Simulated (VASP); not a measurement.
**CsBr in VASP: one cell, several levels of theory**

CsBr in the CsCl-type structure, under -2.9 % biaxial strain in x and y, free along z is computed at one geometry. Runs: PBE, r2SCAN.

The runs shown are made with VASP 6.6.1. PAW datasets, plane waves. Computed at 0 K without zero-point motion; spin polarisation is off.

## 1. Starting point

The cell comes from an earlier relaxation with r2SCAN in another program, then strained, with the atoms relaxed again.

The symmetry is P4/mmm (No. 123, tetragonal); a = 4.193 Å, c = 4.401 Å in the conventional setting, 38.69 Å³ an atom. Near Cs stand 8 Br at 3.69 Å and 4 Cs at 4.19 Å; near Br stand 8 Cs at 3.69 Å and 4 Br at 4.19 Å.

The structure in full:

```
CELL_PARAMETERS angstrom
4.19325 0.00000 0.00000
0.00000 4.19325 0.00000
0.00000 0.00000 4.40075
ATOMIC_POSITIONS crystal
Cs 0.00000 0.00000 0.00000
Br 0.50000 0.50000 0.50000
```

## 2. PBE at this geometry

INCAR

```
ENCUT = 520.000000
SIGMA = 0.020000
EDIFF = 1.00e-07
GGA = PE
PREC = Accurate
IBRION = -1
ISIF = 2
ISMEAR = -1
NBANDS = 15
NELM = 120
NSW = 0
LASPH = .TRUE.
LCHARG = .FALSE.
LWAVE = .FALSE.
LREAL = .FALSE.
```

KPOINTS

```
KPOINTS created by Atomic Simulation Environment
0
Gamma
6 6 6
0 0 0
```

KPOINTS_OPT

```
special points
4
Reciprocal
0.0000000000 0.0000000000 0.0000000000 1
0.0000000000 0.5000000000 0.0000000000 1
0.5000000000 0.5000000000 0.0000000000 1
0.5000000000 0.5000000000 0.5000000000 1
```

POSCAR

```
Cs Br
 1.0000000000000000
     4.1932523411000000    0.0000000000000000    0.0000000000000000
     0.0000000000000000    4.1932523411000000    0.0000000000000000
     0.0000000000000000    0.0000000000000000    4.4007477580999996
 Cs  Br
   1   1
Cartesian
  0.0000000000000000  0.0000000000000000  0.0000000000000000
  2.0966261705500000  2.0966261705500000  2.2003738790499994
```

Potentials: the recommended PBE PAW datasets, 16 valence electrons in the neutral cell.

Launch:

```bash
mpirun -np 1 vasp_std
```

## 3. Single point with r2SCAN

INCAR

```
ENCUT = 520.000000
SIGMA = 0.010000
EDIFF = 1.00e-07
ALGO = Normal
METAGGA = R2SCAN
PREC = Accurate
IBRION = -1
ISIF = 2
ISMEAR = 0
NBANDS = 15
NELM = 120
NSW = 0
LASPH = .TRUE.
LCHARG = .TRUE.
LELF = .TRUE.
LWAVE = .FALSE.
LREAL = .FALSE.
```

KPOINTS is that of step 2.

KPOINTS_OPT is that of step 2.

POSCAR is that of step 2.

Q: Predict the outcome of this session. Wanted: for each run, gap; pressure.

**Answer**, as computed:

| level | gap (eV) | pressure (GPa) |
| --- | --- | --- |
| PBE | 4.47 | 1.41 |
| r2SCAN | 5.15 | 0.80 |

In words: The gap runs from 4.47 eV (PBE) to 5.15 eV (r2SCAN). Spin-orbit coupling is left out, though the cell holds Cs (Z = 55). At this one volume the pressure spans 0.8 GPa (r2SCAN) to 1.4 GPa (PBE): PBE wants the largest cell and r2SCAN the smallest.

Wall times with 2 atoms in the input: PBE single point, 60 s; r2SCAN single point, 2 min. They ran on one MPI rank of Intel Xeon Platinum 8488C. This isn't a like-for-like benchmark. The hosts were shared with other jobs.
